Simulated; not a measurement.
The calculation used DFT PBE, scalar-relativistic, plane waves, PAW, and for the lanthanide a 4f-in-core norm-conserving potential. Settings: cutoff 690 eV, Γ-centred meshes spaced at most about 0.3 Å⁻¹ (2π included), Gaussian smearing. No spin polarisation.

Temperature and zero-point effects are left out.

Compare these two cells of NaTbBr₄, each relaxed at this level.

A.

```
Na Tb Br
1.0
     7.43846    0.00000    0.00000
     0.00000    7.43846    0.00000
     0.00000    0.00000    3.75410
Na Tb Br
1 1 4
Direct
  0.50000 0.50000 0.50000
  0.00000 0.00000 0.00000
  0.22413 0.77587 0.50000
  0.77587 0.22413 0.50000
  0.22413 0.22413 0.50000
  0.77587 0.77587 0.50000
```

B.

```
Na Tb Br
1.0
     4.13988   -3.44429    0.00000
     4.13988    3.44429    0.00000
    -3.54700    0.00000    7.41878
Na Tb Br
1 1 4
Cartesian
  2.3664 -2.8641 3.7094
  4.1399 -0.6793 0.0000
  -1.0296 1.5872 6.6554
  5.7623 1.5872 0.7634
  4.7594 -1.5621 2.5562
  -0.0267 -1.5621 4.8626
```

**Question.** Which is lower in energy, and by how much?

**Answer.** B is lower, by 182 meV/atom. A has space group P4/mmm (No. 123), 34.6 Å³/atom and a gap of 1.19 eV on its mesh; B has space group C2 (No. 5), 35.3 Å³/atom and a gap of 3.65 eV. Counting Br atoms around Na and Tb (those within 1.25 times the shortest such distance or 1.15 times the sum of covalent radii, 1.27 where that leaves under three), A has Na 4, Tb 8 and B has Na 6, Tb 6. Origin: A, invented; B, invented, then shaken at random and relaxed again.

Kohn–Sham gaps at this level usually fall short of measured ones. Cells relaxed within their symmetry can be saddle points.

The lanthanide is trivalent by construction, without f bands, f moments or other valences.
